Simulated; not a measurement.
Al3BP4, ordered on the zincblende lattice (P-4m2) with 8 atoms a cell, relaxed with r2SCAN. The symmetry is P-4m2 (No. 115, tetragonal); conventional cell a = 3.677 Å, c = 10.779 Å, 18.22 Å³ an atom. B is surrounded by 4 P at 2.13 Å; P is surrounded by 2 B at 2.13 Å and 2 Al at 2.34 Å; Al is surrounded by 4 P at 2.33–2.34 Å; P is surrounded by 4 Al at 2.33 Å; Al is surrounded by 4 P at 2.33 Å.

```xyz
8
Lattice="3.6771 0.0000 0.0000 0.0000 3.6771 0.0000 0.0000 0.0000 10.7794" Properties=species:S:1:pos:R:3 pbc="T T T"
B     0.0000    0.0000    0.0000
P     0.0000    1.8386    1.0733
Al    1.8386    1.8386    2.5257
P     1.8386    0.0000    3.9563
Al    0.0000    0.0000    5.3897
P     0.0000    1.8386    6.8232
Al    1.8386    1.8386    8.2537
P     1.8386    0.0000    9.7061
```

3 runs of a plane-wave code on this cell differ in the functional (and in the settings that go with it). Levels are in eV from each run's valence top; v1 is the last filled band, c1 the first empty one.

Run A, mean stress -0.3 GPa (compression positive):
```tsv
point	v5	v3	v1	c1	c2	c3
Γ	-1.29	-0.24	0.00	1.72	2.01	2.92
X	-1.39	-0.86	-0.76	2.35	3.63	4.19
M	-3.87	-3.03	-2.75	1.88	1.88	2.59
Z	-1.19	-0.87	-0.31	1.82	2.02	2.88
R	-2.32	-0.84	-0.78	2.75	4.31	4.40
A	-3.71	-3.27	-3.23	2.64	2.64	3.60
```

Run B, mean stress +1.2 GPa (compression positive):
```tsv
point	v5	v3	v1	c1	c2	c3
Γ	-1.18	-0.27	0.00	0.98	1.25	2.14
X	-1.29	-0.77	-0.68	1.53	2.77	3.25
M	-3.59	-2.79	-2.49	1.21	1.21	1.84
Z	-1.20	-0.80	-0.30	1.05	1.27	2.13
R	-2.17	-0.74	-0.70	1.87	3.44	3.53
A	-3.39	-3.03	-2.95	1.93	1.93	2.81
```

Run C, mean stress -0.4 GPa (compression positive):
```tsv
point	v5	v3	v1	c1	c2	c3
Γ	-1.32	-0.23	0.00	2.43	2.72	3.62
X	-1.40	-0.88	-0.77	3.05	4.33	4.91
M	-3.92	-3.06	-2.77	2.57	2.57	3.29
Z	-1.20	-0.88	-0.32	2.52	2.72	3.59
R	-2.34	-0.85	-0.80	3.46	5.03	5.11
A	-3.75	-3.30	-3.26	3.34	3.34	4.31
```

Task: Match the runs to PBE, HSE06, PBE0.

Result: A is HSE06, B is PBE, C is PBE0. In order of the gap: PBE 0.98, HSE06 1.72, PBE0 2.43 eV.

No spin polarisation. The prototype was imposed, so other structures may be more stable.

The stress of a hybrid is loosely converged in these runs.

The meshes of the hybrids are coarse, so their gaps aren't converged to the digits shown.

Wall time of the runs with 8 atoms in the input: PBE band structure, 7.7 s; PBE relaxation, 13 s; r2SCAN relaxation, 17 s; HSE06 single point, 35 s; PBE0 single point, 36 s. They ran on 4 threads of Arm Neoverse V2. Launch command: `dft run input.yaml --threads 4 --pin off --max-ram 6451MiB --backend cpu --events-out ev --progress --plain --runs-dir out`. The times give a sense of scale, and aren't a controlled comparison. The hosts were shared with other jobs. The program was a development build.
